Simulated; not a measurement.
# La3In: pressure and energy above given cell against volume ratio

All results are calculated. Plane-wave density functional theory, PAW datasets, Gaussian smearing 0.05 eV: equation of state, the given zero-pressure cell scaled in volume with shape and atoms relaxed.

The cell before it is scaled or strained (space group Pm-3m, No. 221):
```
La3In
1.0
      5.0412     0.0000     0.0000
      0.0000     5.0412     0.0000
      0.0000     0.0000     5.0412
La In
3 1
Direct
  0.00000 0.50000 0.50000
  0.50000 0.50000 0.00000
  0.50000 0.00000 0.50000
  0.00000 0.00000 0.00000
```

Settings of every row: functional r2SCAN; exact exchange fraction 0; fraction rule fixed; exchange screening 0 Å⁻¹; dispersion D3(BJ)-ATM; spin treatment none; moment partition spheres; spin axis none; wave cutoff 500 eV; k mesh 6x6x6.

Atom hubbard u: 0 on all atoms.

Limits: no spin-orbit coupling, which matters for these elements.

| row | volume ratio | V (Å³/atom) | pressure (GPa) | energy above given cell (meV per atom) |
| --- | --- | --- | --- | --- |
| 1 | 0.96 | 30.748 | 1.76 | 6.69 |
| 2 | 0.98 | 31.388 | 0.84 | 1.61 |
| 3 | 1 | 32.029 | -0.01 | 0 |
| 4 | 1.02 | 32.669 | ? | ? |
| 5 | 1.04 | 33.31 | -1.51 | 6.31 |

Question: what pressure and energy above given cell should row 4 give?

Worked fit of pressure. Take u = (V_r/V)^(2/3) − 1 with V_r = 31.709 Å³ an atom, which is twice the finite (Eulerian) strain; such expansions in the strain, on which the Birch-Murnaghan equation of state is built, carry the rest volume and the bulk modulus. The shown rows have u = 0.02073, 0.00681, -0.00667, -0.0323. Least squares give pressure = 0.405 + 62.99 × u + 114.1 × u² GPa; a straight line predicts inner rows, each left out in turn, worse (root mean square 0.05 against 0.00081 GPa). All shown rows lie on it to the printed digit. The pressure vanishes at u = -0.0065, or V = 32.02 Å³ an atom, and there the bulk modulus with shape and atoms relaxed is B = −V dP/dV = (2/3)(1 + u) dP/du = 40.7 GPa. The withheld row has u = -0.01969, so the fit gives 0.405 + 62.99 × (-0.01969) + 114.1 × (-0.01969)² = -0.79 GPa.

The calculation gave -0.79 GPa. The fit meets it to the printed digit.

Worked fit of energy above given cell. Take u = (V_r/V)^(2/3) − 1 with V_r = 31.709 Å³ an atom, which is twice the finite (Eulerian) strain; such expansions in the strain, on which the Birch-Murnaghan equation of state is built, carry the rest volume and the bulk modulus. The shown rows have u = 0.02073, 0.00681, -0.00667, -0.0323. Least squares give energy above given cell = 0.375 + 114.1 × u + 9217.4 × u² meV per atom; a straight line predicts inner rows, each left out in turn, worse (root mean square 4.1 against 0.062 meV per atom). The rows lie off it by -0.01, 0.03, -0.02, 0.00. Its lowest point lies at u = -0.0062, or V = 32.01 Å³ an atom, and the curvature there gives the bulk modulus with shape and atoms relaxed, B = (4/9)(1 + u)² E″(u)/V = 40.5 GPa. The withheld row has u = -0.01969, so the fit gives 0.375 + 114.1 × (-0.01969) + 9217.4 × (-0.01969)² = 1.70 meV per atom.

The calculation gave 1.64 meV per atom. The fit lies 0.06 meV per atom (3.7 % of the value, 0.9 % of the column's range) above it; its largest miss of a shown row is 0.03 meV per atom.

Timing: 5 of the runs behind this (inputs of 4 atoms) took 3.6 s of wall time each, on 4 threads of Arm Neoverse V2. Launch command: `dft run input.yaml --threads 4 --pin off --max-ram 6144MiB --backend cpu --events-out ev --progress --plain --runs-dir out`. The hosts were shared, and the program was a development build.
